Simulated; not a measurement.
The system is PtS.

```
Pt S
1.0
     0.00000    2.66755    2.66755
     2.66755    0.00000    2.66755
     2.66755    2.66755    0.00000
Pt S
1 1
Direct
  0.50000 0.50000 0.50000
  0.00000 0.00000 0.00000
```

The cell comes from a database or a generator and needn't be the stable form of this composition.

| Item | Value |
| --- | --- |
| Program | unnamed code |
| Task | relaxation of cell and atoms |
| Functional | PBEsol0 |
| Potentials or basis | built-in PAW |
| Cutoff | 420 eV (not typed: the program's choice for these potentials) |
| k mesh | 5 × 5 × 5 |
| Occupations | fermi-dirac, width 0.05 eV |
| Spin | no spin polarisation |

At the start: volume 18.98 Å³/atom.

Question: How do energy, volume and symmetry change on relaxing?

Answer: It ends after 6 steps and the volume is 15.17 Å³/atom (-20.1 %); space group Fm-3m (No. 225, to 0.05 Å).

The path:
```
step  energy change (eV)  largest force (eV/Å)  volume (Å³)
   1              0.0000                0.0000        37.96
   2             -0.6203                0.0000        32.68
   3             -0.6741                0.0000        29.00
   4             -0.7109                0.0000        30.43
   5             -0.7111                0.0000        30.34
   6             -0.7090                0.0000        30.34
```

Final structure:
```
Pt S
1.0
     0.00000    2.47536    2.47536
     2.47536    0.00000    2.47536
     2.47536    2.47536    0.00000
Pt S
1 1
Direct
  0.50000 0.50000 0.50000
  0.00000 0.00000 0.00000
```

Caveat: the k mesh is coarse (spacing up to 0.41 Å⁻¹), so the values aren't converged, least of all with exact exchange; the volume moved by over 15 %; the plane-wave basis is chosen anew once the cell has moved, so the energies of steps on either side of that aren't comparable; the PAW data sets come from PBE, with cores solved anew for the run's functional, which leaves a small shift of forces and pressure.

The PBEsol0 cell relaxation behind this (2 atoms in its input) needed 26 s (wall time) on one NVIDIA H100 GPU, with 2 threads of AMD EPYC 7R13 (Zen 3). The host was shared, so the time is rough. The program was a development build.
